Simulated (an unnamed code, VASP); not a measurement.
# ZrN: VASP beside the unnamed code

```
CELL_PARAMETERS angstrom
3.24925 0.00000 0.00000
0.00000 3.24925 0.00000
0.00000 0.00000 28.98452
ATOMIC_POSITIONS crystal
Zr 0.00000 0.00000 0.38488
Zr 0.50000 0.50000 0.46094
Zr 0.00000 0.00000 0.53906
Zr 0.50000 0.50000 0.61512
N 0.50000 0.50000 0.37951
N 0.00000 0.00000 0.45947
N 0.50000 0.50000 0.54053
N 0.00000 0.00000 0.62049
```

Alike in both runs: task single point; functional PBE; k mesh 12 × 12 × 1; occupations methfessel-paxton of order 1, width 0.1 eV; no spin polarisation.

|  | VASP | unnamed code |
| --- | --- | --- |
| version | VASP 6.6.1 | unnamed code |
| potentials or method | VASP PAW PBE potentials, release 64 (Zr_sv, N) | scalar-relativistic, plane waves, PAW |
| plane-wave cutoff (eV) | 520 | 420 |
| valence electrons in the cell | 68 | 68 |

The unnamed code gave:

| Property | Result |
| --- | --- |
| gap on the k mesh at the Fermi level (eV) | none |
| rms of the force components (eV/Å) | 0.001 |

Problem. What did VASP give for the same quantities?

Solution. gap on the k mesh at the Fermi level (eV): none; rms of the force components (eV/Å): 0.005.

A gap of «none» marks a metal or a gap that the smearing closes.

Run times:

|  | VASP | unnamed code |
| --- | --- | --- |
| wall time | not given | 7 s |
| run on | 1 core | 4 threads |
| processor | Intel Xeon Platinum 8375C (Ice Lake) | Intel Xeon 6975P-C (Granite Rapids) |
| launch command | `mpirun -np 1 vasp_std > vasp.out` | `dft run input.yaml --threads 4 --pin off --max-ram 10240MiB --backend cpu --events-out ev --progress --plain --runs-dir out` |

Each time is that of a single run on a host shared with other jobs, which can slow it. A run may also have computed things that aren't shown. The unnamed code was a development build.
